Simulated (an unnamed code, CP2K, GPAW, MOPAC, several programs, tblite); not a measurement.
CdI₂ (CdCl2 type) from semi-empirical methods to plane-wave DFT

CdI₂ in the CdCl2 structure, relaxed with r2SCAN+rVV10 in the unnamed code, was computed with several methods. Space group R-3m (No. 166), trigonal; conventional cell a = 4.251 Å, c = 20.679 Å, 35.95 Å³ an atom. Cd is surrounded by 6 I at 2.99 Å; I is surrounded by 3 Cd at 2.99 Å. Spin-unpolarised throughout. Whether this structure exists isn't addressed.

```cif
data_structure
_symmetry_space_group_name_H-M 'R-3m:H'
_symmetry_Int_Tables_number 166
_cell_length_a 4.2505
_cell_length_b 4.2505
_cell_length_c 20.6789
_cell_angle_alpha 90.000
_cell_angle_beta 90.000
_cell_angle_gamma 120.000
_cell_volume 323.55
loop_
_atom_site_label
_atom_site_type_symbol
_atom_site_symmetry_multiplicity
_atom_site_Wyckoff_symbol
_atom_site_fract_x
_atom_site_fract_y
_atom_site_fract_z
_atom_site_occupancy
Cd1 Cd 3 a 0.00000 0.00000 0.00000 1
I1 I 6 c 0.00000 0.00000 0.25034 1
```

Gaps and times are for a single point on this cell; volume and bulk modulus come from each method's own relaxation or energy curve at fixed shape, which is too stiff where a cell has free coordinates or axes. Times are rough, from shared hosts (Arm Neoverse V2), and each method has its own mesh and cell size. A double dagger marks a value from a curve with shape and coordinates held. A star marks a curve whose lowest point is an end point. PM6 (MOPAC), PM7 (MOPAC), GFN1-xTB (tblite), GFN2-xTB (tblite) treat a cluster of cells at its zone centre, which samples few k points: where these miss a band edge, the gap comes out too large for that reason alone. Gaps from k meshes are read at a limited set of points (mesh, symmetry points, PBE's band edges), so each method's own least gap may be somewhat smaller. xTB and the PM methods were fitted mostly to molecules, and can miss a solid's gap by electronvolts. Minimal bases can be far off for gaps. Curves at held shape can't give the bulk modulus of a layered or molecular crystal, so none is listed. GLLB-SC's gap includes the derivative discontinuity. d marks a direct gap, i an indirect one (no mark: not told apart), a dash a value that wasn't computed or didn't pass its checks.

```
                              method              kind  gap (eV)  own volume (Å³/atom)  bulk modulus (GPa)  atoms computed  processor time
light PBE (260 eV and a coarse mesh)  light plane-wave    2.07 i                     –                   –               3           1.7 s
                   GFN1-xTB (tblite)     tight binding      3.23                38.15‡                   –              81               –
                   GFN2-xTB (tblite)     tight binding      4.28               39.65*‡                   –              81               –
              PBE/single zeta (GPAW)       small basis    2.54 i                     –                   –               3               –
                         PM6 (MOPAC)    semi-empirical      4.20                     –                   –              81               –
                                 PBE         semilocal    2.07 i                     –                   –               3            11 s
                      PBE/SZV (CP2K)       small basis    2.81 i                     –                   –               3               –
                         PM7 (MOPAC)    semi-empirical      6.29                36.70‡                   –              81               –
                              r2SCAN         semilocal    2.50 i                     –                   –               3            29 s
                     PBE/DZVP (CP2K)       small basis    2.14 i                38.43‡                   –               3               –
                      GLLB-SC (GPAW)   model potential      3.30                     –                   –               3               –
```

Against r2SCAN (2.50 eV) and with closed or daggered gaps left aside, the nearest gap at the points sampled is that of PBE/single zeta (GPAW) (+0.04 eV) and the farthest that of PM7 (MOPAC) (+3.79 eV). r2SCAN is only a yardstick of convenience: semilocal gaps usually lie below measured ones, which GLLB-SC and hybrids aim to mend.

Spin-orbit coupling is left out, which matters wherever the heavy atoms make up the band edges.
